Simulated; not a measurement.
# Structure search for InWSe3

All numbers below come from DFT PBE, scalar-relativistic, plane waves, PAW. Settings: cutoff 420 eV, Γ-centred meshes spaced at most about 0.3 Å⁻¹, and about 0.25 Å⁻¹ or finer for metals (2π included), Gaussian smearing. Spin is collinear in cells that carry moments; the others ran without spin or lost their moments.

Energies over the elements count from the elements' standard structures at the same level, with no fitted energy shifts.

Temperature and zero-point effects are left out. The comparison covers the computed candidates alone. These runs have no spin–orbit coupling, which can matter for W. In Pm-3m, R32 an odd number of electrons in the primitive cell allows no gap without spin; a larger cell or a magnetic state could open one. A magnetic state wasn't ruled out in cells without spin, among them Pm-3m, R32. The reference form of Se is held partly by dispersion forces, which this level lacks. Another magnetic order may lie lower.

Invented guesses were relaxed alike, and ends that match in structure, energy and magnetic state were merged. ΔE counts from the first row. Coordination counts Se atoms around In and W (those within 1.25 times the shortest such distance or 1.15 times the sum of covalent radii, 1.27 where that leaves under three; the shortest distance is added where it exceeds 1.18 times the sum of covalent radii). The ends were matched against large subsets of the Crystallography Open Database and the Materials Project, so a missing match doesn't prove that a structure is unreported.

```tsv
#	reached from	type and space group	atoms	Å³/atom	coordination	ΔE (meV/atom)	gap on mesh (eV)	moments	in databases
1	CsCoCl3 type (P6_3/mmc)	hexagonal perovskite (2H), P6_3/mmc (No. 194)	10	25.5	In 12 from 3.5 Å, W 6	0	0.00	none	no match
2	Mn3SnH type (Pm-3m)	cubic perovskite, Pm-3m (No. 221)	5	25.1	In 12 from 3.5 Å, W 6	221	0.00	none	no match
3	NaNO3 type (R32)	R32 (No. 155)	5	35.0	In 6 from 3.1 Å, W 3	420	0.00	none	no match
4	random cell	R-3m (No. 166)	5	31.5	In 6 from 3.3 Å, W 6	1025	0.00	parallel, 2.5 μB	no match
```

The lowest: Space group P6_3/mmc (No. 194), hexagonal, a = 7.167 Å, c = 5.726 Å. In has 12 Se at 3.50–3.58 Å; W is surrounded by 6 Se at 2.56 Å and 2 W at 2.86 Å; Se is surrounded by 2 W at 2.56 Å, 8 Se at 3.49–3.68 Å and 4 In at 3.50–3.58 Å. Its energy over the elements is −0.19 eV/atom. It lies below the elements, which doesn't yet make it stable against other compounds or structures. An observed structure of this formula, if there is one, may be missing.

```
In W Se
1.0
     7.16722    0.00000    0.00000
    -3.58361    6.20700    0.00000
     0.00000    0.00000    5.72622
In W Se
2 2 6
Direct
  0.33333 0.66667 0.75000
  0.66667 0.33333 0.25000
  0.00000 0.00000 0.00000
  0.00000 0.00000 0.50000
  0.17094 0.82906 0.25000
  0.34189 0.17094 0.75000
  0.17094 0.34189 0.25000
  0.82906 0.17094 0.75000
  0.65811 0.82906 0.25000
  0.82906 0.65811 0.75000
```

The second: Space group Pm-3m (No. 221), cubic, a = 5.009 Å. In has 12 Se at 3.54 Å; W is surrounded by 6 Se at 2.50 Å; Se has 2 W at 2.50 Å, 4 In at 3.54 Å and 8 Se at 3.54 Å. Counting Se atoms around In and W, the first and the second both have In 12 from 3.5 Å, W 6. Cells relaxed within their symmetry can be saddle points. Some structure types and database cells were kept out of the candidates from the start, so a known form may be missing.
